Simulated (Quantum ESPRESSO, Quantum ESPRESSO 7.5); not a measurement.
**2H-MoTe2, 1 layer, rectangular cell: a series in strain along the first axis**

Aim: how the results for 2H-MoTe2, 1 layer, rectangular cell change with strain along the first axis.

Method: plane-wave DFT, PBE, GBRV ultrasoft pseudopotentials, in Quantum ESPRESSO 7.5.

## (1) Set-up

The cell holds 6 atoms: 4 Te and 2 Mo. Cell: a = 3.550 Å, b = 6.149 Å, c = 18.774 Å, α = 90.0°, β = 90.0°, γ = 90.0°. It derives from MoTe2. Vacuum lies along c.

Set-up: Cell and atoms are first relaxed; each strained cell is then held, the other axis too, and the atoms relax in it. A periodic run with 15 Å of vacuum in the starting cell gives the vacuum levels, and bands follow along a path.

Members -2, -1, 0, 1 and 2 took the same steps and show in the table alone.

## (2) Variable-cell relaxation of the reference

What the set-up leaves free in this member is relaxed.

ref.relax.in

```
&control
  prefix = 'ref.relax'
  outdir = './out'
  pseudo_dir = './pseudo'
  nstep = 80
  forc_conv_thr = 0.0004
  calculation = 'vc-relax'
  etot_conv_thr = 1e-06
/
&system
  ibrav = 0
  nat = 6
  ntyp = 2
  ecutwfc = 50
  ecutrho = 250
  occupations = 'smearing'
  smearing = 'fd'
  degauss = 0.004
/
&electrons
  conv_thr = 1e-09
  mixing_beta = 0.4
  electron_maxstep = 120
  mixing_mode = 'plain'
/
&ions
/
&cell
  cell_dofree = '2Dxy'
  press_conv_thr = 0.3
/
ATOMIC_SPECIES
  Te  127.6000  te_pbe_v1.uspp.F.UPF
  Mo  95.9500  mo_pbe_v1.uspp.F.UPF
CELL_PARAMETERS angstrom
  3.55000000000000 0.00000000000000 0.00000000000000
  0.00000000000000 6.14878036686951 0.00000000000000
  0.00000000000000 0.00000000000000 18.77410263064833
ATOMIC_POSITIONS crystal
  Te  0.999999999900 0.333333333300 0.399486470675
  Te  0.500000000000 0.833333333300 0.399486470675
  Mo  0.000000000000 0.000000000000 0.500000000000
  Mo  0.500000000000 0.500000000000 0.500000000000
  Te  0.999999999900 0.333333333300 0.600513529325
  Te  0.500000000000 0.833333333300 0.600513529325
K_POINTS automatic
  8 6 1 0 0 0
```

Run with:

```sh
> OMP_NUM_THREADS=1 mpirun -n 4 pw.x -nk 2 -in ref.relax.in > ref.relax.out
```

What it wrote:

```text
Program PWSCF v.7.5 starts
[citation notice left out]

     Parallel version (MPI & OpenMP), running on       4 processor cores
     Number of MPI processes:                 4
     Threads/MPI process:                     1

     MPI processes distributed on     1 nodes
[...]
Current dimensions of program PWSCF are:
     Max number of different atomic species (ntypx) = 10
     Max number of k-points (npk) =  40000
     Max angular momentum in pseudopotentials (lmaxx) =  4
     Found identity + ( -0.5000 -0.5000  0.0000) symmetry
     This is a supercell, fractional translations are disabled
     Message from routine setup:
     using ibrav=0 with symmetry is DISCOURAGED, use correct ibrav instead

     K-points division:     npool     =       2
     R & G space division:  proc/nbgrp/npool/nimage =       2
     Subspace diagonalization in iterative solution of the eigenvalue problem:
     a serial algorithm will be used

     Parallelization info
     --------------------
     sticks:   dense  smooth     PW     G-vecs:    dense   smooth      PW
     Min         773     617    182                92241    65927   10256
     Max         774     618    183                92244    65938   10261
     Sum        1547    1235    365               184485   131865   20517

     Using Slab Decomposition

     bravais-lattice index     =            0
     lattice parameter (alat)  =       6.7085  a.u.
     unit-cell volume          =    2765.4966 (a.u.)^3
     number of atoms/cell      =            6
     number of atomic types    =            2
     number of electrons       =        52.00
     number of Kohn-Sham states=           31
     kinetic-energy cutoff     =      50.0000  Ry
     charge density cutoff     =     250.0000  Ry
     scf convergence threshold =      1.0E-09
     mixing beta               =       0.4000
     number of iterations used =            8  plain     mixing
     energy convergence thresh.=      1.0E-06
     force convergence thresh. =      4.0E-04
     press convergence thresh. =      3.0E-01
     Exchange-correlation= SLA  PW   PBE  PBE
                           (   1   4   3   4   0   0   0)
     nstep                     =           80

     celldm(1)=   6.708528  celldm(2)=   0.000000  celldm(3)=   0.000000
     celldm(4)=   0.000000  celldm(5)=   0.000000  celldm(6)=   0.000000

     crystal axes: (cart. coord. in units of alat)
               a(1) = (   1.000000   0.000000   0.000000 )
               a(2) = (   0.000000   1.732051   0.000000 )
               a(3) = (   0.000000   0.000000   5.288480 )

     reciprocal axes: (cart. coord. in units 2 pi/alat)
               b(1) = (  1.000000  0.000000  0.000000 )
               b(2) = (  0.000000  0.577350  0.000000 )
               b(3) = (  0.000000  0.000000  0.189090 )

     PseudoPot. # 1 for Te read from file:
     ./pseudo/te_pbe_v1.uspp.F.UPF
     Pseudo is Ultrasoft + core correction, Zval =  6.0
     Generated by new atomic code, or converted to UPF format
     Using radial grid of  891 points,  5 beta functions with:
                l(1) =   0
                l(2) =   0
                l(3) =   1
                l(4) =   1
                l(5) =   2
     Q(r) pseudized with  6 coefficients,  rinner =    1.800   1.800   1.800
                                                       1.800   1.800

     PseudoPot. # 2 for Mo read from file:
     ./pseudo/mo_pbe_v1.uspp.F.UPF
     Pseudo is Ultrasoft + core correction, Zval = 14.0
     Generated by new atomic code, or converted to UPF format
     Using radial grid of  889 points,  6 beta functions with:
                l(1) =   0
                l(2) =   0
                l(3) =   1
                l(4) =   1
                l(5) =   2
                l(6) =   2
     Q(r) pseudized with  6 coefficients,  rinner =    1.000   1.000   1.000
                                                       1.000   1.000

     atomic species   valence    mass     pseudopotential
     Te                6.00   127.60000     Te( 1.00)
     Mo               14.00    95.95000     Mo( 1.00)

      4 Sym. Ops. (no inversion) found

   Cartesian axes

     site n.     atom                  positions (alat units)
         1        Te     tau(   1) = (   1.0000000   0.5773503   2.1126761  )
         2        Te     tau(   2) = (   0.5000000   1.4433757   2.1126761  )
         3        Mo     tau(   3) = (   0.0000000   0.0000000   2.6442398  )
         4        Mo     tau(   4) = (   0.5000000   0.8660254   2.6442398  )
         5        Te     tau(   5) = (   1.0000000   0.5773503   3.1758036  )
         6        Te     tau(   6) = (   0.5000000   1.4433757   3.1758036  )

     number of k points=    20  Fermi-Dirac smearing, width (Ry)=  0.0040
                       cart. coord. in units 2pi/alat
        k(    1) = (   0.0000000   0.0000000   0.0000000), wk =   0.0416667
        k(    2) = (   0.0000000   0.0962250   0.0000000), wk =   0.0833333
        k(    3) = (   0.0000000   0.1924501   0.0000000), wk =   0.0833333
        k(    4) = (   0.0000000  -0.2886751   0.0000000), wk =   0.0416667
        k(    5) = (   0.1250000   0.0000000   0.0000000), wk =   0.0833333
        k(    6) = (   0.1250000   0.0962250   0.0000000), wk =   0.1666667
        k(    7) = (   0.1250000   0.1924501   0.0000000), wk =   0.1666667
        k(    8) = (   0.1250000  -0.2886751   0.0000000), wk =   0.0833333
        k(    9) = (   0.2500000   0.0000000   0.0000000), wk =   0.0833333
        k(   10) = (   0.2500000   0.0962250   0.0000000), wk =   0.1666667
[...]
k(   20) = (  -0.5000000  -0.2886751   0.0000000), wk =   0.0416667

     Dense  grid:   184485 G-vectors     FFT dimensions: (  36,  60, 180)

     Smooth grid:   131865 G-vectors     FFT dimensions: (  32,  54, 160)

     Estimated max dynamical RAM per process >     255.24 MB

     Estimated total dynamical RAM >     975.90 MB

     Initial potential from superposition of free atoms

     starting charge      51.9970, renormalised to      52.0000

     negative rho (up, down):  4.271E-03 0.000E+00
     Starting wfcs are   42 randomized atomic wfcs

     total cpu time spent up to now is        2.4 secs

     per-process dynamical memory:   114.0 Mb

     Self-consistent Calculation

     iteration #  1     ecut=    50.00 Ry     beta= 0.40
     Davidson diagonalization with overlap
     ethr =  1.00E-02,  avg # of iterations =  2.0

     negative rho (up, down):  4.421E-03 0.000E+00

     total cpu time spent up to now is        6.6 secs

     total energy              =    -384.18455759 Ry
[...]
ethr =  1.00E-06,  avg # of iterations =  6.0

     negative rho (up, down):  4.251E-03 0.000E+00

     total cpu time spent up to now is      154.0 secs

     total energy              =    -384.77627868 Ry
     estimated scf accuracy    <       0.00043799 Ry

[...]
iteration # 12     ecut=    50.00 Ry     beta= 0.40
[...]
negative rho (up, down):  4.244E-03 0.000E+00

[...]
End of self-consistent calculation

[...]
the Fermi energy is     1.1790 ev

!    total energy              =    -384.77644985 Ry
     estimated scf accuracy    <          2.9E-10 Ry
     smearing contrib. (-TS)   =      -0.00000069 Ry
     internal energy E=F+TS    =    -384.77644917 Ry

     The total energy is F=E-TS. E is the sum of the following terms:
     one-electron contribution =   -1535.81903122 Ry
     hartree contribution      =     771.16270808 Ry
     xc contribution           =     -96.49632256 Ry
     ewald contribution        =     476.37619654 Ry

     convergence has been achieved in  12 iterations

     negative rho (up, down):  4.244E-03 0.000E+00

     Forces acting on atoms (cartesian axes, Ry/au):

     atom    1 type  1   force =     0.00000000   -0.00000023    0.01506198
     atom    2 type  1   force =     0.00000000   -0.00000089    0.01506180
     atom    3 type  2   force =     0.00000000    0.00000114    0.00000000
     atom    4 type  2   force =     0.00000000    0.00000110    0.00000000
     atom    5 type  1   force =     0.00000000   -0.00000023   -0.01506198
     atom    6 type  1   force =     0.00000000   -0.00000089   -0.01506180

     Total force =     0.030124     Total SCF correction =     0.000033

     Computing stress (Cartesian axis) and pressure

     negative rho (up, down):  4.244E-03 0.000E+00
          total   stress  (Ry/bohr**3)                   (kbar)     P=       -4.09
  -0.00000338   0.00000000   0.00000000           -0.50        0.00        0.00
   0.00000000  -0.00000333   0.00000000            0.00       -0.49        0.00
   0.00000000   0.00000000  -0.00007664            0.00        0.00      -11.27

     Energy error            =      2.9E-03 Ry
     Gradient error          =      1.5E-02 Ry/Bohr
     Cell gradient error     =      5.0E-01 kbar

     number of scf cycles    =   3
     number of bfgs steps    =   2

     enthalpy           old  =    -384.7735678224 Ry
     enthalpy           new  =    -384.7764498546 Ry

     CASE: enthalpy          _new < enthalpy          _old

     new trust radius        =       0.0535015614 bohr
     new conv_thr            =       0.0000000004 Ry

     new unit-cell volume =   2751.20493 a.u.^3 (   407.68651 Ang^3 )
     density =      2.86052 g/cm^3

CELL_PARAMETERS (angstrom)
   3.540803976   0.000000000   0.000000000
   0.000000000   6.132891309   0.000000000
   0.000000000   0.000000000  18.774102631

ATOMIC_POSITIONS (crystal)
Te               0.9999999999        0.3333337887        0.4029137991
Te               0.5000000000        0.8333334633        0.4029137592
Mo               0.0000000000       -0.0000005820        0.5000000000
Mo               0.5000000000        0.4999994112        0.5000000000
Te               0.9999999999        0.3333337887        0.5970862009
Te               0.5000000000        0.8333334633        0.5970862408

[...]
NEW-OLD atomic charge density approx. for the potential
     New effective cutoffs (rho, wfc):  251.22   50.26

     negative rho (up, down):  4.259E-03 0.000E+00

     total cpu time spent up to now is      204.5 secs

     per-process dynamical memory:   120.0 Mb

[...]
!    total energy              =    -384.77810966 Ry
[...]
Total force =     0.001238     Total SCF correction =     0.000022
[...]
number of bfgs steps    =   3
[...]
new trust radius        =       0.0065286621 bohr
[...]
!    total energy              =    -384.77820071 Ry
[...]
Total force =     0.000788     Total SCF correction =     0.000002
[...]
number of bfgs steps    =   4
[...]
WARNING: bfgs curvature condition failed, Theta= 0.881
     new trust radius        =       0.0071815223 bohr
[...]
!    total energy              =    -384.77829004 Ry
[...]
Total force =     0.000616     Total SCF correction =     0.000003
[...]
number of bfgs steps    =   5
[...]
new trust radius        =       0.0107722734 bohr
[...]
!    total energy              =    -384.77840519 Ry
[...]
Total force =     0.000504     Total SCF correction =     0.000001
[...]
number of bfgs steps    =   6
[...]
new trust radius        =       0.0161583858 bohr
[...]
Self-consistent Calculation

     iteration #  1     ecut=    50.00 Ry     beta= 0.40
     Davidson diagonalization with overlap
     ethr =  1.00E-06,  avg # of iterations =  3.0

     Threshold (ethr) on eigenvalues was too large:
     Diagonalizing with lowered threshold

     Davidson diagonalization with overlap
     ethr =  3.99E-08,  avg # of iterations =  4.0

     negative rho (up, down):  4.399E-03 0.000E+00

     total cpu time spent up to now is      432.8 secs

     total energy              =    -384.77853348 Ry
     estimated scf accuracy    <       0.00000774 Ry

[...]
iteration # 10     ecut=    50.00 Ry     beta= 0.40
[...]
negative rho (up, down):  4.400E-03 0.000E+00

[...]
End of self-consistent calculation

          k = 0.0000 0.0000 0.0000 ( 16451 PWs)   bands (ev):

   -60.2006 -60.1924 -34.3449 -34.3428 -34.3189 -34.2583 -34.2311 -34.2309
   -12.0084 -11.1005 -10.0880  -9.7985  -4.8070  -4.3933  -3.9636  -2.7619
    -1.7079  -1.2101  -1.1072  -1.0719  -1.0717  -0.3125  -0.3124  -0.1866
     0.0860   0.2319   1.9637   2.2555   3.5611   3.5611   3.7349

          k = 0.0000 0.0961 0.0000 ( 16524 PWs)   bands (ev):

   -60.2001 -60.1929 -34.3412 -34.3374 -34.3205 -34.2564 -34.2387 -34.2330
   -11.9151 -11.0347 -10.2802  -9.9196  -4.5145  -4.2898  -3.7203  -2.8058
    -1.6361  -1.3807  -1.2895  -1.0689  -0.9951  -0.4405  -0.3045  -0.2485
     0.0787   0.1356   2.0350   2.1386   3.1732   3.2656   3.5484

          k = 0.0000 0.1922 0.0000 ( 16556 PWs)   bands (ev):

   -60.1986 -60.1944 -34.3368 -34.3248 -34.3167 -34.2598 -34.2515 -34.2380
   -11.6443 -10.8444 -10.7286 -10.2138  -4.0033  -3.8428  -3.1005  -2.9512
    -1.8711  -1.7775  -1.4292  -0.9302  -0.7784  -0.7524  -0.3936  -0.3163
    -0.1248   0.0014   1.9814   2.2658   2.4486   2.6778   3.1156

          k = 0.0000-0.2883 0.0000 ( 16538 PWs)   bands (ev):

   -60.1965 -60.1965 -34.3308 -34.3308 -34.2883 -34.2883 -34.2447 -34.2447
   -11.2269 -11.2269 -10.5536 -10.5536  -3.6481  -3.6481  -2.6382  -2.6382
    -2.3675  -2.3675  -1.1154  -1.1154  -0.6448  -0.6448  -0.4633  -0.4633
    -0.2197  -0.2197   2.0069   2.0069   2.6568   2.6568   2.7138

          k = 0.1248 0.0000 0.0000 ( 16521 PWs)   bands (ev):

   -60.1997 -60.1921 -34.3401 -34.3397 -34.3180 -34.2686 -34.2439 -34.2341
   -11.8518 -10.9902 -10.0116  -9.7384  -4.6216  -4.2206  -3.9238  -2.7096
    -1.9753  -1.4750  -1.4279  -1.0959  -1.0842  -0.9477  -0.5600  -0.2004
     0.0686   0.3392   1.9728   2.3932   2.9816   3.0246   3.2235

          k = 0.1248 0.0961 0.0000 ( 16548 PWs)   bands (ev):

   -60.1992 -60.1926 -34.3386 -34.3335 -34.3195 -34.2661 -34.2510 -34.2358
   -11.7610 -10.9263 -10.1914  -9.8534  -4.3680  -4.1237  -3.6895  -2.7284
    -1.9785  -1.6269  -1.6115  -1.1174  -0.9616  -0.8725  -0.6432  -0.2398
     0.0450   0.2443   1.9946   2.2262   2.7242   2.8045   3.0986

[...]
-10.3030 -10.3030  -9.9318
[key lines of the parts left out:]
total energy              =    -384.77853673 Ry
the Fermi energy is     1.1310 ev
convergence has been achieved in  11 iterations
```

The job ended after 12 min (4 MPI ranks of Arm Neoverse V2, shared host; peak memory 1.1 GiB; 47 min of CPU time).

The steps of the relaxation:

```csv
step,energy less that of the first step (eV),largest force (eV/Å),volume (Å³)
1,0.0000,0.8337,409.80
2,-0.0528,0.6252,408.93
3,-0.0920,0.3873,408.21
4,-0.1146,0.0159,407.69
5,-0.1159,0.0101,408.19
6,-0.1171,0.0079,408.75
7,-0.1186,0.0065,409.59
8,-0.1204,0.0043,410.85
9,-0.1219,0.0011,412.74
10,-0.1220,0.0001,413.62
11,-0.1220,0.0001,413.62
12,-0.1222,0.0003,413.62
```

```csv
cell as run,before,after,change
a (Å),3.550,3.566,+0.5 %
b (Å),6.149,6.177,+0.5 %
```

The atoms that moved most (Å, along periodic axes as changes of fractional coordinates times the final cell, across vacuum about the mean position):

```csv
atom,dx,dy,dz,length
Te6,0.000,0.000,-0.075,0.075
Te2,0.000,0.000,0.075,0.075
Te5,0.000,0.000,-0.075,0.075
Te1,0.000,0.000,0.075,0.075
```

Final coordinates:

```xyz
6
Lattice="3.5664 0.0000 0.0000 0.0000 6.1774 0.0000 0.0000 0.0000 18.7741" Properties=species:S:1:pos:R:3
Te    3.5664    2.0591    7.5754
Te    1.7832    5.1479    7.5754
Mo    0.0000    0.0000    9.3871
Mo    1.7832    3.0887    9.3871
Te    3.5664    2.0591   11.1987
Te    1.7832    5.1479   11.1987
```

 The last row is no step: it is a fresh SCF in the final cell with a new plane-wave basis, -0 meV from the row before.

Numbers from this step:

* free energy: -5235.1804 eV
* Fermi energy: 1.049 eV

(Part 1 of 7 ends here.)

[Logs are printed without paths, hosts, clocks, repeated set-up lines and the standing remarks that a program may print on its own settings, such as how far it seeks lower states.]

[Hosts, paths, dates, database ids (printed as entryN), source tags and the programs' standing remarks are cut or masked in the printed files.]

[Maps of the electrostatic potential energy from the unnamed code leave out the sawtooth potential of an applied field or a dipole correction, so their vacuum need not be flat; planar profiles and work functions include it.]
